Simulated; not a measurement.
**Si started on a K site in cubic perovskite KTaO3, 40 atoms, charge +3**

All numbers come from an electronic-structure code (PAW, plane waves, no spin–orbit coupling) at the single k point (¼, ¼, ¼) without its symmetry partners. The atoms were relaxed with PBEsol in a fixed cell; other functionals are single points on those atoms unless said otherwise. The valence top and gap of the host come from its small cell on a dense mesh, with the band extrema sought between the mesh points, lined up by the mean potential, PBEsol gap 2.13 eV, HSE06 gap 3.59 eV. The charge correction uses an assumed dielectric constant of 200.

Cell: a = 7.971 Å, b = 7.971 Å, c = 7.971 Å, α = 90.00°, β = 90.00°, γ = 90.00°.

Nearest atoms after relaxation, from the placed atom (for vacancies from the middle of the vacant sites): O at 1.69 Å, O at 1.69 Å, O at 1.69 Å, O at 1.69 Å, K at 2.79 Å, Ta at 2.96 Å, Ta at 2.97 Å, Ta at 2.97 Å.

Chemical potentials μ are those of reference phases of the elements at zero temperature by the same functional (the usual solids, diamond for C, grey Sn, and the molecules H2, N2, O2, F2, Cl2, Br2 and S8).

| functional | E(defect) − E(host) − Σ nμ + q·E_VBM (eV) | monopole (eV) | alignment (eV) | formation energy at E_F = VBM (eV) | moment (μB) | wall time, shared host |
| --- | --- | --- | --- | --- | --- | --- |
| PBEsol | -2.23 | 0.12 | -0.20 | -2.31 | 0 (no spin) | 36 s on NVIDIA H100 (relaxation) |

(1) Estimate the formation energy and moment that HSE06 gives on these atoms.

(2) How does the monopole term follow by hand for this cubic cell?

HSE06 one-electron levels near the gap (the ten most localised at most), from the host's valence top, not corrected for the charge's images:

| level (eV) | spin | filling | atoms sharing it | element of the atom with most weight |
| --- | --- | --- | --- | --- |
| 0.19 | both | 2.00 | 8.4 | O |

All elements are taken at their own reference at once; growth conditions shift these energies, within the limits that competing phases set.

The ideal cubic host may itself distort, and that gain is in these energies.

One k point and a cell of this size can leave errors of several tenths of an eV in such numbers.

Answers

(1) -5.42 eV at E_F = VBM (-5.35 eV before the monopole term 0.12 eV and the alignment -0.19 eV), moment 0 (no spin).

(2) q²·α·e²/(4πε₀)/(2εL) with the Madelung constant α = 2.837 and e²/4πε₀ = 14.40 eV·Å: 9 × 2.837 × 14.40 / (2 × 200 × 7.971) = 0.12 eV.
